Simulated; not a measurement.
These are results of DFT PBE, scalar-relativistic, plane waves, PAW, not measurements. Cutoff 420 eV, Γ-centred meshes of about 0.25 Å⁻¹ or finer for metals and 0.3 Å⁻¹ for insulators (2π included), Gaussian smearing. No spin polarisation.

A search over trial structures of Si₃IrRu gave this relaxed cell.

```yaml
crystal:
  lattice:
    - [3.97253, 0.00000, 0.00000]
    - [-1.98627, 3.44032, 0.00000]
    - [0.00000, 0.00000, 5.67937]
  atoms:
    - { symbol: Si, position: [0.00000, 0.00000, 0.86151] }
    - { symbol: Si, position: [0.66667, 0.33333, 0.06329] }
    - { symbol: Si, position: [0.00000, 0.00000, 0.41781] }
    - { symbol: Ru, position: [0.33333, 0.66667, 0.80924] }
    - { symbol: Ir, position: [0.66667, 0.33333, 0.47824] }
```

Wave vectors count in units of this cell's reciprocal vectors.

Question: Is this structure dynamically stable?

Answer: No. The phonons on a 2×2×1 q mesh of the computed 5-atom cell go imaginary, to 53i cm⁻¹ at q = (0.00, -0.50, 0.00). (Phonon run: 12×12×6 k mesh, Gaussian smearing of 0.10 eV.) With atoms moved at random and symmetry off, it falls by 76 meV/atom into P1 (No. 1). Conventional cell: a = 4.512 Å, b = 5.769 Å, c = 5.912 Å, α = 93.1°, β = 91.9°, γ = 92.3°. Si on its first site has 3 Ru at 2.39–2.46 Å, 2 Ir at 2.57–2.60 Å and 4 Si at 2.62–2.89 Å; Si on its second site has 3 Ru at 2.36–2.44 Å, 1 Si at 2.49 Å, 1 Ir at 2.64 Å, 2 Si at 2.66–2.70 Å and 2 Si at 2.89–2.90 Å; around Ru on its first site lie 6 Si at 2.39–2.53 Å, 1 Ir at 2.87 Å, 1 Si at 3.03 Å, 1 Ir at 3.05 Å and 2 Ru at 3.09–3.10 Å; Ir on its first site is surrounded by 4 Si at 2.32–2.39 Å, 1 Si at 2.60 Å and 2 Ru at 2.87–3.01 Å; 6 more sites not described.

```cif
data_structure
_symmetry_space_group_name_H-M 'P 1'
_symmetry_Int_Tables_number 1
_cell_length_a 4.5119
_cell_length_b 5.7686
_cell_length_c 5.9122
_cell_angle_alpha 93.117
_cell_angle_beta 91.864
_cell_angle_gamma 92.322
_cell_volume 153.43
loop_
_atom_site_label
_atom_site_type_symbol
_atom_site_fract_x
_atom_site_fract_y
_atom_site_fract_z
_atom_site_occupancy
Si1 Si 0.34669 0.52280 0.17946 1
Si2 Si 0.11277 0.04819 0.14237 1
Si3 Si 0.56692 0.86440 0.91661 1
Si4 Si 0.90918 0.35508 0.90824 1
Si5 Si 0.60466 0.43466 0.58985 1
Si6 Si 0.94618 0.94444 0.55285 1
Ru1 Ru 0.85959 0.68371 0.19622 1
Ru2 Ru 0.61257 0.17609 0.21163 1
Ir1 Ir 0.44009 0.80956 0.53256 1
Ir2 Ir 0.10136 0.32774 0.51003 1
```

These runs have no spin–orbit coupling, which can matter for Ir. Phonons of metals hang on the k mesh and the smearing.

Wall time of the runs, where recorded: PBE cell relaxation (2 runs, 5 to 10 atoms), 63 s to 4.2 min each on one thread; PBE phonon run, 4.3 min on 3 threads. They ran on Intel Xeon 6975P-C (Granite Rapids). Launch command of the longest: `dft run input.yaml --threads 3 --pin off --max-ram 7680MiB --backend cpu --events-out ev --progress --plain --runs-dir out`. Each time covers all that its run computed. The hosts were shared, and the program was a development build.
